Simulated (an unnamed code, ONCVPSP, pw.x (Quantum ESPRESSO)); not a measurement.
# From atom to crystal: ONCV potential for gallium (Ga)

```json
{
  "Element": "Ga",
  "Generator": "ONCVPSP 4.0.1.1 (patched build)",
  "Type": "optimised norm-conserving Vanderbilt (ONCV)",
  "Functional": "PBE",
  "Relativity": "scalar-relativistic",
  "Frozen core": "[Ar] 3d10",
  "Valence charge": "3",
  "Reference configuration": "4s2 4p1",
  "Partial waves": "4s: rc 2.05 bohr, ncon 4, nbas 7, qcut 3.4 1/bohr, 1 projector; 4p: rc 2.65 bohr, ncon 4, nbas 7, qcut 2.5 1/bohr, 2 projectors, debl 1.8 Ha; d scattering state at 0.03 Ha: rc 2.90 bohr, ncon 4, nbas 8, qcut 3.2 1/bohr, 2 projectors, debl 1.6 Ha",
  "Local potential": "polynomial inside 1.30 bohr (lpopt 5, dvloc0 0 Ha)",
  "Core correction": "polynomial model core, fcfact 0.65"
}
```

Crystal test: bcc Ga in pw.x 7.5, no spin, 14³ k-points, Fermi–Dirac smearing 0.01 Ry, cutoffs 60/240 Ry. The reference is all-electron LAPW (unnamed code) with the same functional, mesh and smearing; V0 and B0 come from Birch–Murnaghan fits to the pressures at five volumes. Errors are pseudo minus all-electron; Δ is the rms difference of the E(V) curves that follow from these fits, minima aligned, over ±6 % about the mean V0. Mesh and smearing are coarse, so the numbers serve the comparison and aren't converged zero-temperature values; the lattice is a test structure that the element need not adopt.

All-electron: a0 = 3.373 Å (V0 = 19.18 Å³/atom), B0 = 46.6 GPa.

Q: How far does the potential miss the all-electron equation of state?

A: mean pressure error (GPa): -0.31; a0 (Å): 3.365; a0 error (%): -0.22; B0 error (%): +3.0; Δ (meV/atom): 1.3. The largest radius (2.90 bohr) exceeds half the bond length (2.77 bohr), so the spheres overlap, which is one possible source of error among others. Note: ghosts flagged at negative energy: s at -2.39 eV; no localised positive-energy state flagged. A true bound ghost makes a file unfit for plane-wave use.

| V (Å³/atom) | P all-electron (GPa) | P pseudo (GPa) |
| --- | --- | --- |
| 18.452 | 2.00 | 1.67 |
| 18.937 | 0.61 | 0.30 |
| 19.423 | -0.57 | -0.88 |
| 19.909 | -1.57 | -1.89 |
| 20.394 | -2.44 | -2.75 |

Q: At the middle volume, how do free energy and pressure move when the wave cutoff is lowered (ecutrho kept at four times it)?

A:

```json
{"cutoff (Ry)": "27", "shift of F (meV/atom)": "+36.1", "shift of P (GPa)": "-0.31"}
{"cutoff (Ry)": "36", "shift of F (meV/atom)": "+16.8", "shift of P (GPa)": "-0.06"}
{"cutoff (Ry)": "48", "shift of F (meV/atom)": "+5.8", "shift of P (GPa)": "-0.19"}
```

Input at the middle volume:

```
&control
  calculation='scf', prefix='x', pseudo_dir='./', outdir='./tmp', tstress=.true., disk_io='none'
/
&system
  ibrav=0, nat=1, ntyp=1, ecutwfc=60, ecutrho=240, nbnd=8,
  occupations='smearing', smearing='fd', degauss=0.01
/
&electrons
  conv_thr=1e-09, mixing_beta=0.4, electron_maxstep=70
/
ATOMIC_SPECIES
Ga 1.0 Ga.UPF
CELL_PARAMETERS angstrom
  -1.69337095 1.69337095 1.69337095
  1.69337095 -1.69337095 1.69337095
  1.69337095 1.69337095 -1.69337095
ATOMIC_POSITIONS crystal
Ga 0.0000 0.0000 0.0000
K_POINTS automatic
14 14 14 0 0 0
```

```bash
pw.x < Ga.scf.in > Ga.scf.out
```

Lines of the output:

```
Message from routine setup:
     using ibrav=0 with symmetry is DISCOURAGED, use correct ibrav instead
     lattice parameter (alat)  =       5.5426  a.u.
     unit-cell volume          =     131.0729 (a.u.)^3
     number of electrons       =         3.00
     number of Kohn-Sham states=            8
     kinetic-energy cutoff     =      60.0000  Ry
     charge density cutoff     =     240.0000  Ry
     scf convergence threshold =      1.0E-09
     Exchange-correlation= PBE
     number of k points=   104  Fermi-Dirac smearing, width (Ry)=  0.0100
     iteration #  1     ecut=    60.00 Ry     beta= 0.40
     total energy              =      -8.20141681 Ry
     estimated scf accuracy    <       0.00242235 Ry
     iteration #  2     ecut=    60.00 Ry     beta= 0.40
     total energy              =      -8.20129196 Ry
     estimated scf accuracy    <       0.00065266 Ry
     iteration #  3     ecut=    60.00 Ry     beta= 0.40
     total energy              =      -8.20134374 Ry
     estimated scf accuracy    <       0.00002004 Ry
     iteration #  4     ecut=    60.00 Ry     beta= 0.40
     total energy              =      -8.20134562 Ry
     estimated scf accuracy    <       0.00000285 Ry
     iteration #  5     ecut=    60.00 Ry     beta= 0.40
     total energy              =      -8.20134561 Ry
     estimated scf accuracy    <       0.00000033 Ry
     iteration #  6     ecut=    60.00 Ry     beta= 0.40
     the Fermi energy is     5.5200 ev
!    total energy              =      -8.20134567 Ry
     estimated scf accuracy    <          2.7E-10 Ry
     smearing contrib. (-TS)   =      -0.00201732 Ry
     The total energy is F=E-TS. E is the sum of the following terms:
     one-electron contribution =       2.56085159 Ry
     hartree contribution      =       0.02088375 Ry
     xc contribution           =      -5.66340336 Ry
     ewald contribution        =      -5.11766033 Ry
     convergence has been achieved in   6 iterations
          total   stress  (Ry/bohr**3)                   (kbar)     P=       -8.75
     Message from routine punch:
     Nothing written, as per user request (disk_io='none')
```

The run at the middle volume (104 k-points, 6 iterations) took about 17 s on one core of a shared host (Neoverse-N1, 64 threads, 124 GiB, load 51).
